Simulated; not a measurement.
# Calculated with an electronic-structure code: Cu₂SnS₃, relaxation

Run with:

```bash
dft run input.yaml --threads 2 --pin off --max-ram 3584MiB --backend cpu --events-out ev --progress --plain --runs-dir out
```

Input:

```yaml
crystal:
  lattice:
    - [3.342591, 5.780951, 0.0]
    - [3.342591, -5.780951, 0.0]
    - [2.190585, 0.0, -6.294051]
  atoms:
    - { symbol: S, position: [0.762, 0.244, 0.014] }
    - { symbol: S, position: [0.244, 0.762, 0.514] }
    - { symbol: Sn, position: [0.454, 0.272, 0.893] }
    - { symbol: Sn, position: [0.272, 0.454, 0.393] }
    - { symbol: S, position: [0.052, 0.896, 0.015] }
    - { symbol: S, position: [0.896, 0.052, 0.515] }
    - { symbol: Cu, position: [0.788, 0.952, 0.884] }
    - { symbol: Cu, position: [0.952, 0.788, 0.384] }
    - { symbol: Cu, position: [0.628, 0.114, 0.384] }
    - { symbol: Cu, position: [0.114, 0.628, 0.884] }
    - { symbol: S, position: [0.409, 0.591, 0.0] }
    - { symbol: S, position: [0.591, 0.409, 0.5] }
  symmetry: { tolerance: 0.0003 }
kpoints:
  mp_grid: { grid: [3, 3, 3], shift: [0, 0, 0] }
magnetization:
  spin_polarized: false
scf:
  occupations: { method: methfessel_paxton, width: 0.0825 }
  lower_state_search: "off"
hamiltonian:
  pseudopotentials: { kind: paw }
  xc: r2scan
basis:
  ecutwfc: 500
  fft_grid_basis: typed
relax:
  max_steps: 40
  cell: { p_target: 0.0 }
  f_tol: 0.03
output:
  forces: true
  stress: true
  eigenvalues: true
  populations: true
  elf: true
  write_potential: true
  volumetric_format: npy
  dos:
    e_range: [-12, 8]
    de: 0.05
    projected: { site_lists: { Cu: [Cu], S: [S], Sn: [Sn] } }
  bader: false
checkpoint:
  read: saved_state
```

Origin of the cell: a known structure type with other elements, at an estimated volume, so it need not be a known compound.

The saved state is a converged single point of the same cell.

Steps («new basis» is an SCF on plane waves selected anew at the same cell):

| step | ΔF (meV/atom) | max force component (eV/Å) | P (GPa) | volume (Å³) | SCF iterations | step was |
| --- | --- | --- | --- | --- | --- | --- |
| 1 | 0.0 | 0.497 | -0.78 | 243.24 | 8 | accepted |
| 2 | -6.4 | 0.162 | -0.43 | 241.80 | 9 | accepted |
| 3 | -7.6 | 0.066 | 0.00 | 240.13 | 8 | accepted |
| 4 | -7.9 | 0.007 | 0.00 | 239.97 | 8 | accepted |
| 5 | -7.8 | 0.007 | 0.00 | 239.97 | 7 | new basis |

Step 1, with forces in eV/Å:

```xyz
12
Lattice="3.343 5.781 0.000 3.343 -5.781 0.000 2.191 0.000 -6.294" Properties=species:S:1:pos:R:3:forces:R:3 pbc="T T T" step=1
S     3.393    2.995   -0.088    0.013    0.033   -0.066
S     4.489   -2.995   -3.235    0.013   -0.033   -0.066
Sn    4.383    1.052   -5.621   -0.497    0.180   -0.391
Sn    3.288   -1.052   -2.474   -0.497   -0.180   -0.391
S     3.202   -4.879   -0.094    0.255    0.418   -0.043
S     4.297    4.879   -3.241    0.255   -0.418   -0.043
Cu    7.753   -0.948   -5.564    0.016   -0.162    0.118
Cu    6.657    0.948   -2.417    0.016    0.162    0.118
Cu    3.321    2.971   -2.417   -0.072    0.042    0.078
Cu    4.417   -2.971   -5.564   -0.072   -0.042    0.078
S     3.343   -1.052    0.000    0.285   -0.251    0.304
S     4.438    1.052   -3.147    0.285    0.251    0.304
```

Step 2, with forces in eV/Å:

```xyz
12
Lattice="3.329 5.773 -0.011 3.329 -5.773 -0.011 2.203 0.000 -6.297" Properties=species:S:1:pos:R:3:forces:R:3 pbc="T T T" step=2
S     3.372    2.993   -0.101    0.066    0.091   -0.072
S     4.473   -2.993   -3.249    0.066   -0.091   -0.072
Sn    4.350    1.065   -5.658    0.047   -0.056    0.034
Sn    3.249   -1.065   -2.509    0.047    0.056    0.034
S     3.186   -4.833   -0.109   -0.057    0.162   -0.107
S     4.287    4.833   -3.258   -0.057   -0.162   -0.107
Cu    7.771   -0.934   -5.580   -0.012   -0.127    0.058
Cu    6.669    0.934   -2.432   -0.012    0.127    0.058
Cu    3.306    2.951   -2.415   -0.067   -0.030    0.061
Cu    4.408   -2.951   -5.564   -0.067    0.030    0.061
S     3.355   -1.058    0.003    0.022    0.011    0.026
S     4.457    1.058   -3.146    0.022   -0.011    0.026
```

Step 3, with forces in eV/Å:

```xyz
12
Lattice="3.322 5.757 -0.018 3.322 -5.757 -0.018 2.211 0.000 -6.290" Properties=species:S:1:pos:R:3:forces:R:3 pbc="T T T" step=3
S     3.367    2.996   -0.113    0.028    0.056   -0.037
S     4.473   -2.996   -3.258    0.028   -0.056   -0.037
Sn    4.351    1.068   -5.654    0.025   -0.026    0.025
Sn    3.246   -1.068   -2.509    0.025    0.026    0.025
S     3.171   -4.792   -0.121   -0.004    0.031   -0.058
S     4.276    4.792   -3.266   -0.004   -0.031   -0.058
Cu    7.773   -0.929   -5.585    0.002   -0.066    0.036
Cu    6.668    0.929   -2.440    0.002    0.066    0.036
Cu    3.296    2.923   -2.412   -0.045   -0.034    0.043
Cu    4.401   -2.923   -5.557   -0.045    0.034    0.043
S     3.355   -1.046    0.001   -0.006    0.006   -0.010
S     4.460    1.046   -3.143   -0.006   -0.006   -0.010
```

Step 5, with forces in eV/Å:

```xyz
12
Lattice="3.324 5.749 -0.017 3.324 -5.749 -0.017 2.210 0.000 -6.291" Properties=species:S:1:pos:R:3:forces:R:3 pbc="T T T" step=5
S     3.372    3.000   -0.121   -0.005   -0.001    0.000
S     4.477   -3.000   -3.267   -0.005    0.001    0.000
Sn    4.356    1.069   -5.658   -0.001   -0.001    0.004
Sn    3.250   -1.069   -2.512   -0.001    0.001    0.004
S     3.172   -4.776   -0.121   -0.004   -0.002   -0.002
S     4.277    4.776   -3.267   -0.004    0.002   -0.002
Cu    7.777   -0.937   -5.574    0.007    0.002    0.001
Cu    6.672    0.937   -2.429    0.007   -0.002    0.001
Cu    3.283    2.903   -2.406    0.002    0.001    0.000
Cu    4.388   -2.903   -5.552    0.002   -0.001    0.000
S     3.360   -1.041   -0.002    0.001    0.004   -0.002
S     4.466    1.041   -3.148    0.001   -0.004   -0.002
```

- Free energy lowered by: 7.8 meV/atom
- Volume change: -1.35 %
- Final pressure: 0.00 GPa
- Relaxation steps listed: 5
- Gap on the mesh: 0.10 eV

Caveats: the relaxation held the start's symmetry, so the end may be a saddle point.

Time: 3 min on 2 threads of Arm Neoverse V1, on a shared host, peak memory 1.1 GiB, from a saved density.
